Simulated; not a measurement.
# Forms of LiB2: one energy to predict

These are results of DFT PBE, scalar-relativistic, plane waves, PAW, not measurements. Settings: cutoff 420 eV, Γ-centred meshes spaced at most about 0.3 Å⁻¹, and about 0.25 Å⁻¹ or finer for metals (2π included), Gaussian smearing. No spin polarisation.

These are static total energies at zero pressure. Rows are sorted by volume; energies count from the lowest form computed. Coordination counts B atoms around Li (those within 1.25 times the shortest such distance or 1.15 times the sum of covalent radii; a plus sign parts nearer from farther groups). The table shows 6 of 7 forms computed.

```tsv
row	form	source	atoms	coordination	V (Å³/atom)	gap on mesh (eV)	ΔE (meV/atom)
1	Imma	invented	6	Li 12	7.4	0	69
2	Immm	invented	3	Li 8+2	7.4	0	430
3	P-6m2	invented	3	Li 6	7.6	0	892
4	R-3m	invented	3	Li 6	7.8	0	605
5	Cmmm	invented	3	Li 8+4	9.0	0	0
6	Pmmm	invented	3	Li 4+8	9.6	0	?
```

The cell of row 6:

```cif
data_structure
_symmetry_space_group_name_H-M 'Pmmm'
_symmetry_Int_Tables_number 47
_cell_length_a 1.6266
_cell_length_b 3.5401
_cell_length_c 4.9808
_cell_angle_alpha 90.000
_cell_angle_beta 90.000
_cell_angle_gamma 90.000
_cell_volume 28.68
loop_
_atom_site_label
_atom_site_type_symbol
_atom_site_symmetry_multiplicity
_atom_site_Wyckoff_symbol
_atom_site_fract_x
_atom_site_fract_y
_atom_site_fract_z
_atom_site_occupancy
Li1 Li 1 d 0.50000 0.00000 0.50000 1
B1 B 2 t 0.50000 0.50000 0.80271 1
```

Task: Estimate the missing energy, and say where the row ranks.

Result: 0.74 eV/atom, which puts it above row 4 and below row 3. Counting B atoms around Li, row 6 has Li 4+8 and the lowest form (row 5) has Li 8+4. Row 6 holds B–B chains (shortest 1.63 Å); the lowest form (row 5) holds B–B nets (shortest 1.66 Å).

An observed structure of this formula, if there is one, may be missing.

Cells relaxed within their symmetry can be saddle points. Some structure types and database cells were kept out of the candidates from the start, so a known form may be missing.
